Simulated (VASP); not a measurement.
# C: core levels, initial state

C, Fd-3m (no. 227), 2 atoms in the cell. PBE, core levels, initial state; PAW potentials C (PBE set).

## Input

INCAR:
```
GGA = PE ; PREC = Accurate
ENCUT = 600 ; EDIFF = 1E-7
LREAL = F ; LASPH = T
ALGO = Normal ; NELM = 120
LWAVE = F ; LCHARG = F
ISMEAR = 0 ; SIGMA = 0.02
KPAR = 2 ; ICORELEVEL = 1
```

KPOINTS:
```
k-points
0
Gamma
  7 7 7
```

POSCAR:
```
C
1.0
    0.0000000000      1.7833700000      1.7833700000
    1.7833700000      0.0000000000      1.7833700000
    1.7833700000      1.7833700000      0.0000000000
C
2
Direct
    0.7500000000      0.7500000000      0.7500000000
    0.5000000000      0.5000000000      0.5000000000
```

Commands:
```
cat potpaw_PBE.64/C/POTCAR > POTCAR
mpirun -np 2 vasp_std > vasp.out
```

## Result

Core levels:

| Atoms | Below the reference (eV) | Shift (eV) |
|---|---|---|
| C1, C2 | 265.82 | 0.00 |

Levels are counted from the valence top; shells: C 1s.

Limits: Levels are depths of C 1s below the valence top.

VASP 6.6.1 took 1.3 s on 2 cores (Intel Xeon Platinum 8488C (Sapphire Rapids)), a shared host.
